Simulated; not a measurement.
These are results of DFT PBE, scalar-relativistic, plane waves, PAW, and for the lanthanide a 4f-in-core norm-conserving potential, not measurements. Cutoff 690 eV, Γ-centred meshes of about 0.25 Å⁻¹ or finer for metals and 0.3 Å⁻¹ for insulators (2π included), Gaussian smearing. No spin polarisation.

Relaxed structures of Ho2Sb2N, with energies over the first row. Coordination counts N or Sb atoms around Ho (for each partner element, those within 1.25 times its shortest distance or 1.15 times the sum of covalent radii, where it is the nearest in units of that sum or under 1.3).

```json
{"#": "1", "form": "Immm", "sites": "Ho 4h; Sb 4j; N 2a", "V (Å³/atom)": "23.3", "coordination": "Ho 8", "ΔE (meV/atom)": "0"}
{"#": "2", "form": "P-3m1", "sites": "Ho 2d; Sb 2d; N 1b", "V (Å³/atom)": "24.1", "coordination": "Ho 6", "ΔE (meV/atom)": "3"}
```

A further structure, relaxed alike:

```cif
data_structure
_symmetry_space_group_name_H-M 'Amm2'
_symmetry_Int_Tables_number 38
_cell_length_a 3.2482
_cell_length_b 9.9299
_cell_length_c 9.6291
_cell_angle_alpha 90.000
_cell_angle_beta 90.000
_cell_angle_gamma 90.000
_cell_volume 310.58
loop_
_atom_site_label
_atom_site_type_symbol
_atom_site_symmetry_multiplicity
_atom_site_Wyckoff_symbol
_atom_site_fract_x
_atom_site_fract_y
_atom_site_fract_z
_atom_site_occupancy
Ho1 Ho 4 e 0.50000 0.15563 0.24573 1
Sb1 Sb 4 d 0.00000 0.65170 0.45288 1
N1 N 2 a 0.00000 0.00000 0.27599 1
```

Problem. Where does it fall in the ranking, and at what energy?

Solution. It is the highest, 163 meV/atom above row 1, with space group Amm2 (No. 38) and 31.1 Å³/atom. Counting N or Sb atoms around Ho, this cell has Ho 6 and row 1 has Ho 8. This cell holds Sb–Sb pairs (shortest 3.01 Å); in row 1 the shortest Sb–Sb distance is 3.07 Å, near bonding range too. Around Ho lie 2 N at 2.26 Å, 3 Ho at 3.09–3.25 Å and 4 Sb at 3.21–3.25 Å; Sb has 1 Sb at 3.01 Å, 4 Ho at 3.21–3.25 Å, 2 Sb at 3.25 Å, 1 N at 3.46 Å and 1 N at 3.86 Å; N has 4 Ho at 2.26 Å, 2 N at 3.25 Å, 2 Sb at 3.46 Å and 2 Sb at 3.86 Å.

The k mesh leaves some 4 meV/atom of noise in the energy of each metallic cell. These runs have no spin–orbit coupling, which can matter for Sb. Cells relaxed within their symmetry can be saddle points.

The lanthanide is trivalent by construction, without f bands, f moments or other valences.

Wall time of the runs, where recorded: PBE cell relaxation (3 runs, 5 atoms), 4.2 to 12 min each on one thread; PBE phonon run, 22 min on 3 threads. They ran on Arm Neoverse V1. Launch command of the longest: `dft run input.yaml --threads 3 --pin off --max-ram 8448MiB --backend cpu --events-out ev --progress --plain --runs-dir out`. Each time covers all that its run computed. The hosts were shared, and the program was a development build.
